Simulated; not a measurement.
LaSc3N4 as one 8-atom ordering (Cm) on the wurtzite lattice (it has left that coordination) at its r2SCAN geometry, run at 4 levels of theory. The calculation is non-magnetic, and the structure need not be a phase that has been made.

The PBE+SOC input:
```yaml
crystal:
  lattice:
    - [5.8478781894, -1.9032875972, -0.591893444]
    - [5.8478781894, 1.9032875972, -0.591893444]
    - [-3.056892111, 0.0, 5.8924415867]
  atoms:
    - { symbol: Sc, position: [-0.0010047086, -0.0010047086, 0.3297228809] }
    - { symbol: Sc, position: [0.2765272829, 0.2765272829, 0.9346576667] }
    - { symbol: "N", position: [0.7836002831, 0.7836002831, 0.0962335396] }
    - { symbol: "N", position: [0.0457971861, 0.0457971861, 0.7019517079] }
    - { symbol: Sc, position: [0.5342173192, 0.5342173192, 0.8621633228] }
    - { symbol: La, position: [0.7705532172, 0.7705532172, 0.452359269] }
    - { symbol: "N", position: [0.3202189443, 0.3202189443, 0.6763402631] }
    - { symbol: "N", position: [0.520090476, 0.520090476, 0.19657135] }
kpoints:
  mp_grid: { grid: [8, 8, 6] }
  band_path:
    path:
      - [0.0, 0.0, 0.0]
      - [-0.2874377137, 0.2874377137, 0.0]
      - [-0.7125622863, -0.2874377137, 0.0]
      - [-0.5, -0.5, 0.0]
      - [-0.5, -0.5, 0.5]
      - [-0.7488637568, -0.2511362432, 0.5]
      - [-0.2511362432, 0.2511362432, 0.5]
      - [0.0, 0.0, 0.5]
      - [-0.5, 0.0, 0.5]
      - [0.328125, -0.333333, 0.0]
      - [-0.2586939424, 0.2586939424, 0.0]
    npoints: 1
hamiltonian:
  xc: pbe
scf:
  occupations: { method: fixed }
  n_extra_bands: 12
magnetization:
  noncollinear: true
  spin_orbit: true
output:
  forces: true
  stress: true
  eigenvalues: true
  write_density: true
  write_potential: true
  elf: true
  volumetric_format: npy
```

Main results, then, where recorded, the levels near the gap in eV from the Fermi energy (columns number the bands from 0), one row a point of the path (Γ, C, C₂, Y₂, M₂, D, D₂, A, L₂, (0.328, -1/3, 0), Γ–C (0.90)):
```
Crystal: 8 atoms, lattice volume = 124.281 Å³
Symmetry: 2 space group operations + 2 with time reversal
Magnetic group: BNS 8.33 (UNI 40)
```
```
Basis set: ecut = 420 eV, 2443 PW (Γ)
k-points: 114 of 384 (time reversal used)
SCF 1 converged in 11 iterations: F = -14211.285114 eV  dr2 = 5.95e-8
Free energy (F): -14211.285114 eV
Fermi energy:    9.417355 eV
--- Forces (eV/Å), atoms counted from 1 ---
  atom   1  Sc      0.03032      0.00000      0.01435
  atom   2  Sc    -0.04373      0.00000      0.00399
  atom   3  N     -0.01416      0.00000      0.04748
  atom   4  N     -0.04055      0.00000    -0.00174
  atom   5  Sc      0.00598      0.00000      0.00320
  atom   6  La    -0.02222      0.00000    -0.04182
  atom   7  N       0.03811      0.00000    -0.02873
  atom   8  N       0.04626      0.00000      0.00334
--- Stress (GPa, compression-positive) ---
        1.160713       0.000000      -0.008475
        0.000000       1.170373       0.000000
       -0.008475       0.000000       1.066169
  P = ⅓ Tr σ = 1.1324 GPa (11.324 kbar)
```
```tsv
band_54	band_55	band_56	band_57	band_58	band_59	band_60	band_61	band_62	band_63	band_64	band_65	band_66	band_67	band_68	band_69
-1.463	-1.463	-1.111	-1.111	-1.035	-1.035	-0.636	-0.636	-0.015	-0.015	2.450	2.450	2.965	2.965	2.974	2.974
-1.247	-1.202	-1.069	-1.032	-0.768	-0.705	-0.572	-0.542	-0.296	-0.229	1.844	1.886	2.121	2.140	3.233	3.251
-1.247	-1.202	-1.069	-1.032	-0.768	-0.705	-0.572	-0.542	-0.296	-0.229	1.844	1.886	2.121	2.140	3.233	3.251
-1.564	-1.564	-1.144	-1.144	-0.902	-0.902	-0.658	-0.658	-0.235	-0.235	2.634	2.634	2.664	2.664	2.888	2.888
-1.420	-1.420	-1.262	-1.262	-1.116	-1.116	-1.017	-1.017	-0.821	-0.821	2.882	2.882	2.998	2.998	3.034	3.034
-1.191	-1.184	-0.923	-0.897	-0.708	-0.694	-0.338	-0.271	-0.082	-0.053	2.561	2.585	2.831	2.842	3.021	3.037
-1.191	-1.184	-0.923	-0.897	-0.708	-0.694	-0.338	-0.271	-0.082	-0.053	2.561	2.585	2.831	2.842	3.021	3.037
-1.504	-1.504	-1.330	-1.330	-1.207	-1.207	-0.976	-0.976	-0.743	-0.743	2.903	2.903	2.964	2.964	3.291	3.291
-1.147	-1.147	-0.853	-0.853	-0.571	-0.571	-0.282	-0.282	0.000	0.000	2.334	2.334	2.711	2.711	2.917	2.917
-1.292	-1.220	-1.202	-1.190	-1.013	-0.906	-0.684	-0.614	-0.327	-0.277	1.809	1.855	2.002	2.021	3.436	3.450
-1.203	-1.173	-1.040	-0.995	-0.688	-0.651	-0.534	-0.475	-0.255	-0.176	1.882	1.915	2.364	2.375	2.934	2.949
```

The PBE+SOC gap is indirect, 1.81 eV (L₂ to k = (0.328, -1/3, 0)), below the direct gap of 2.06 eV at Γ–C (0.90 of the way from Γ).

r2SCAN. Against the first input these blocks differ (the band path and keys that only write files left aside):
```yaml
hamiltonian:
  xc: r2scan
scf:
  occupations: { method: fixed }
  n_extra_bands: 6
```
(magnetization left out)

```
Basis set: ecut = 500 eV, 3135 PW (Γ)
k-points: 114 of 384 (time reversal used)
SCF 1 converged in 9 iterations: F = -14239.868501 eV  dr2 = 3.24e-8
Free energy (F): -14239.868501 eV
Fermi energy:    9.283151 eV
--- Forces (eV/Å), atoms counted from 1 ---
  atom   1  Sc    -0.00060      0.00000      0.00113
  atom   2  Sc    -0.00098      0.00000    -0.00124
  atom   3  N       0.00083      0.00000      0.00082
  atom   4  N       0.00018      0.00000    -0.00027
  atom   5  Sc      0.00040      0.00000    -0.00157
  atom   6  La      0.00004      0.00000      0.00072
  atom   7  N       0.00022      0.00000      0.00031
  atom   8  N     -0.00014      0.00000      0.00008
--- Stress (GPa, compression-positive) ---
       -0.000782       0.000000      -0.003048
        0.000000      -0.000478       0.000000
       -0.003049       0.000000      -0.004909
  P = ⅓ Tr σ = -0.0021 GPa (-0.021 kbar)
```
```tsv
band_27	band_28	band_29	band_30	band_31	band_32	band_33	band_34
-1.516	-1.153	-1.072	-0.659	-0.024	2.823	3.360	3.366
-1.248	-1.085	-0.718	-0.572	-0.263	2.177	2.441	3.604
-1.248	-1.085	-0.718	-0.572	-0.263	2.177	2.441	3.604
-1.587	-1.165	-0.951	-0.677	-0.230	2.964	3.029	3.250
-1.466	-1.311	-1.148	-1.049	-0.855	3.240	3.389	3.422
-1.240	-0.938	-0.734	-0.286	-0.072	2.904	3.203	3.396
-1.240	-0.938	-0.734	-0.286	-0.072	2.904	3.203	3.396
-1.559	-1.375	-1.242	-1.013	-0.747	3.265	3.356	3.675
-1.180	-0.876	-0.593	-0.261	0.000	2.659	3.075	3.262
-1.283	-1.229	-0.978	-0.629	-0.306	2.139	2.318	3.836
-1.219	-1.050	-0.640	-0.536	-0.213	2.218	2.687	3.290
```

The r2SCAN gap is indirect, 2.14 eV (L₂ to k = (0.328, -1/3, 0)), below the direct gap of 2.43 eV at Γ–C (0.90 of the way from Γ). The mean stress is close to zero (0.00 GPa).

Task: In the first input these blocks are replaced (the band path and keys that only write files left aside):
```yaml
kpoints:
  mp_grid: { grid: [4, 4, 4] }
hamiltonian:
  xc: hse06
scf:
  occupations: { method: fixed }
  n_extra_bands: 6
```
(magnetization left out)
What comes out?

Result:
```
Basis set: ecut = 420 eV, 2443 PW (Γ)
k-points: 24 of 64 (time reversal used)
SCF 1 stopped early in 4 iterations: F = -14205.811842 eV  dr2 = 1.91e-4
Exchange kernel: α = 0.2500, screened, ω = 0.2079 Å⁻¹, Wigner–Seitz truncation, v(0) = 1040.9701 eV·Å³, q-mesh 4×4×4
SCF 2 stopped early in 8 iterations: F = -14210.910007 eV  dr2 = 1.40e-5
hybrid outer 1: dexx = +7.568e-2 eV, tail = 1.61e-4 eV
SCF 3 converged in 7 iterations: F = -14210.909418 eV  dr2 = 1.13e-9
hybrid outer 2: dexx = +6.151e-6 eV, tail = 4.94e-8 eV, Δε = 7.20e-3 eV, ΔF = 8.20e-3 eV/Å
Free energy (F): -14210.909419 eV
Fermi energy:    8.851813 eV
--- Forces (eV/Å), atoms counted from 1 ---
  atom   1  Sc    -0.06492      0.00000    -0.02770
  atom   2  Sc      0.03456      0.00000    -0.04417
  atom   3  N     -0.01059      0.00000      0.08298
  atom   4  N       0.00304      0.00000    -0.02943
  atom   5  Sc    -0.05907      0.00000    -0.06690
  atom   6  La      0.03932      0.00000      0.06214
  atom   7  N     -0.00483      0.00000    -0.05774
  atom   8  N       0.06226      0.00000      0.08064
--- Stress (GPa, compression-positive) ---
       -0.990351       0.000000      -0.273059
        0.000000      -0.872221       0.000000
       -0.273059       0.000000      -1.080972
  P = ⅓ Tr σ = -0.9812 GPa (-9.812 kbar)
```
```tsv
band_27	band_28	band_29	band_30	band_31	band_32	band_33	band_34
-1.714	-1.263	-1.177	-0.729	0.000	3.496	4.252	4.289
-1.351	-1.211	-0.821	-0.605	-0.295	2.871	3.173	4.416
-1.351	-1.211	-0.821	-0.605	-0.295	2.871	3.173	4.416
-1.739	-1.283	-1.087	-0.702	-0.290	3.744	3.882	4.100
-1.593	-1.414	-1.200	-1.130	-0.962	4.047	4.296	4.342
-1.330	-1.038	-0.794	-0.305	-0.103	3.668	4.045	4.250
-1.330	-1.038	-0.794	-0.305	-0.103	3.668	4.045	4.250
-1.657	-1.496	-1.319	-1.131	-0.796	4.100	4.332	4.561
-1.299	-0.993	-0.642	-0.297	-0.010	3.429	3.898	4.053
-1.424	-1.344	-1.082	-0.653	-0.358	2.820	3.034	4.693
-1.314	-1.172	-0.727	-0.594	-0.236	2.935	3.434	4.105
```
With HSE06 the valence top lies at Γ and the conduction bottom at k = (0.328, -1/3, 0), 2.82 eV higher; the smallest vertical gap, at C, is 3.17 eV. The mean pressure at these positions is -1.0 GPa, compression counted positive. The stress of a hybrid is loosely converged here.

Task: In the first input these blocks are replaced (the band path and keys that only write files left aside):
```yaml
kpoints:
  mp_grid: { grid: [4, 4, 4] }
hamiltonian:
  xc: pbe0
scf:
  occupations: { method: fixed }
  n_extra_bands: 6
```
(magnetization left out)
What comes out?

Result:
```
Basis set: ecut = 420 eV, 2443 PW (Γ)
k-points: 24 of 64 (time reversal used)
SCF 1 stopped early in 4 iterations: F = -14205.810297 eV  dr2 = 1.90e-4
SCF 2 stopped early in 7 iterations: F = -14210.772436 eV  dr2 = 2.21e-5
hybrid outer 1: dexx = +1.020e-1 eV, tail = 1.88e-4 eV
SCF 3 converged in 8 iterations: F = -14210.772364 eV  dr2 = 9.64e-10
hybrid outer 2: dexx = +1.717e-5 eV, tail = 9.96e-8 eV, Δε = 9.71e-3 eV, ΔF = 1.46e-2 eV/Å
SCF 4 converged in 2 iterations: F = -14210.772366 eV  dr2 = 1.73e-9
hybrid outer 3: dexx = +5.767e-9 eV, tail = 3.59e-9 eV, Δε = 9.74e-5 eV, ΔF = 1.38e-4 eV/Å
Free energy (F): -14210.772366 eV
Fermi energy:    8.495886 eV
--- Forces (eV/Å), atoms counted from 1 ---
  atom   1  Sc    -0.06960      0.00000    -0.03077
  atom   2  Sc      0.03802      0.00000    -0.04759
  atom   3  N     -0.00659      0.00000      0.07735
  atom   4  N       0.00822      0.00000    -0.03017
  atom   5  Sc    -0.06232      0.00000    -0.07089
  atom   6  La      0.04251      0.00000      0.06676
  atom   7  N     -0.00976      0.00000    -0.04774
  atom   8  N       0.05947      0.00000      0.08300
--- Stress (GPa, compression-positive) ---
       -0.961383       0.000000      -0.264620
        0.000000      -0.849225       0.000000
       -0.264620       0.000000      -1.058885
  P = ⅓ Tr σ = -0.9565 GPa (-9.565 kbar)
```
```tsv
band_27	band_28	band_29	band_30	band_31	band_32	band_33	band_34
-1.752	-1.296	-1.211	-0.756	0.000	4.181	4.982	5.020
-1.385	-1.237	-0.852	-0.626	-0.310	3.575	3.874	5.138
-1.385	-1.237	-0.852	-0.626	-0.310	3.575	3.874	5.138
-1.778	-1.307	-1.118	-0.720	-0.307	4.458	4.609	4.817
-1.628	-1.450	-1.226	-1.160	-0.994	4.769	5.012	5.074
-1.360	-1.070	-0.817	-0.323	-0.120	4.382	4.766	4.977
-1.360	-1.070	-0.817	-0.323	-0.120	4.382	4.766	4.977
-1.691	-1.533	-1.351	-1.166	-0.819	4.809	5.065	5.291
-1.331	-1.023	-0.664	-0.314	-0.022	4.143	4.619	4.773
-1.461	-1.367	-1.113	-0.677	-0.375	3.519	3.734	5.418
-1.343	-1.202	-0.755	-0.614	-0.253	3.642	4.143	4.825
```
With PBE0 the valence top lies at Γ and the conduction bottom at k = (0.328, -1/3, 0), 3.52 eV higher; the smallest vertical gap, at C, is 3.88 eV. The mean pressure at these positions is -1.0 GPa, compression counted positive. (The program warns that its thresholds are loose for a hybrid's stress.)

The hybrids run on coarser meshes, which limits their stresses and small splittings of levels.

Totals of different functionals, or with and without spin-orbit coupling, can't be compared.

Only the levels marked +SOC include spin-orbit coupling.

Timing: 7 timed runs behind this (inputs of 8 atoms) took 23 s to 3.6 min of wall time each (median 2.3 min), on 4 threads of Arm Neoverse V1. Of these: PBE band structure, 23 s; r2SCAN single point, 49 s; r2SCAN relaxation, 2 min; PBE relaxation, 2.3 min; HSE06 single point, 3.6 min; PBE0 single point, 3.6 min. Launch command: `dft run input.yaml --threads 4 --pin off --max-ram 6451MiB --backend cpu --events-out ev --progress --plain --runs-dir out`. This isn't a like-for-like benchmark. The hosts were shared with other jobs. The program was a development build.
